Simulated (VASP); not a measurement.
**Te: single point with PBE**

Crystal: Te.

```
Te
1.0
    -1.90674    1.90674    1.90674
     1.90674   -1.90674    1.90674
     1.90674    1.90674   -1.90674
Te
1
Direct
  0.00000 0.00000 0.00000
```

This isn't the form of Te at room conditions, which is trigonal, of chains.

The cell isn't the ideal one: volume scaled by 0.97.

| Property | Result |
| --- | --- |
| Program | VASP 6.6.1 |
| Task | single point |
| Functional | PBE |
| Potentials or basis | VASP PAW PBE potentials, release 64 (Te) |
| Cutoff | 520 eV |
| k mesh | 14 × 14 × 14 |
| Occupations | fermi-dirac, width 0.05 eV |
| Spin | no spin polarisation |
| Dipole correction | no |
| Further INCAR settings | ALGO = Normal; EDIFF = 1e-06; NBANDS = 9 |

| Item | Value |
| --- | --- |
| Pressure | 1.7 GPa |
| Band gap on the k mesh | none (metal or under the smearing width) |

Levels at points of the mesh, in eV from the Fermi level:
```tsv
k point	band 1	band 2	band 3	band 4	band 5	band 6
(0.00, 0.00, 0.00)	-14.02	3.17	3.17	3.17	9.98	9.98
(0.50, 0.00, 0.00)	-10.85	-6.05	0.11	2.12	5.60	6.50
(0.50, 0.50, 0.50)	-8.52	-2.99	-2.99	-2.99	2.89	2.89
```

Wall time 13 s on 1 thread of Intel(R) Xeon(R) Platinum 8559C (Emerald Rapids) (shared host), peak memory 0.17 GiB.

The run has no spin-orbit coupling, so splittings on Te are missing.
